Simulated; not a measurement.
Method: DFT PBE, scalar-relativistic, plane waves, PAW. Settings: cutoff 420 eV, Γ-centred meshes spaced at most about 0.3 Å⁻¹, and about 0.25 Å⁻¹ or finer for metals (2π included), Gaussian smearing. Spin is collinear.

Each guess is relaxed in cell and atoms at zero pressure, on a coarse mesh first where it starts far from rest and then on a converged one. The steps can't lower the symmetry of the start, but it can rise. Energies are static (0 K, no zero-point motion).

Two unrelaxed guesses for TaTi3N4:

A. (collinear spin from parallel moments)

```
Ti Ta N
1.0
     6.18824    0.00000    0.00000
    -3.09412    5.35917    0.00000
     0.00000    0.00000    3.03620
Ti Ta N
3 1 4
Direct
  0.16667 0.33333 0.50000
  0.16667 0.83333 0.50000
  0.66667 0.83333 0.50000
  0.66667 0.33333 0.50000
  0.00000 0.00000 0.00000
  0.00000 0.50000 0.00000
  0.50000 0.00000 0.00000
  0.50000 0.50000 0.00000
```

B. (collinear spin from parallel moments)

```
Ti Ta N
1.0
     3.09412    0.00000    0.00000
    -1.54706    2.67959    0.00000
     0.00000    0.00000   12.14479
Ti Ta N
3 1 4
Direct
  0.33333 0.66667 0.25000
  0.33333 0.66667 0.50000
  0.33333 0.66667 0.75000
  0.33333 0.66667 0.00000
  0.00000 0.00000 0.87500
  0.00000 0.00000 0.12500
  0.00000 0.00000 0.37500
  0.00000 0.00000 0.62500
```

Question: Which guess leads to the lower structure, and by how much?

Answer: B ends lower, by 26 meV/atom. A: P-6m2 at 12.6 Å³/atom → P-6m2 at 10.2 Å³/atom; B: P-6m2 at 12.6 Å³/atom → P-6m2 at 10.2 Å³/atom. Counting N atoms around Ta and Ti (those within 1.25 times the shortest such distance or 1.15 times the sum of covalent radii), the end of A and the end of B both have Ta 6, Ti 6. End of A. Conventional cell: a = 5.834 Å, c = 2.755 Å. Ta has 6 N at 2.18 Å, 2 Ta at 2.75 Å and 6 Ti at 2.92 Å; Ti has 6 N at 2.15–2.19 Å, 6 Ti at 2.75–2.98 Å and 2 Ta at 2.92 Å; N on a site of symmetry -6m2 is surrounded by 6 Ti at 2.15 Å; 1 more site not described. End of B. Conventional cell: a = 2.920 Å, c = 11.006 Å. Ta has 6 N at 2.20 Å, 2 Ti at 2.82 Å and 6 Ta at 2.92 Å; Ti on a site of symmetry 3m is surrounded by 6 N at 2.15–2.20 Å, 1 Ti at 2.69 Å, 1 Ta at 2.82 Å and 6 Ti at 2.92 Å; around N on its first site lie 3 Ti at 2.20 Å and 3 Ta at 2.20 Å; 2 more sites not described.

Ends held by symmetry can be saddle points. The k mesh leaves some 4 meV/atom of noise in the energy of each metallic cell. Spin–orbit coupling, which can matter for Ta, is left out. The magnetic state reached may not be the lowest. Some structure types and database cells were kept out of the candidates from the start, so a known form may be missing.
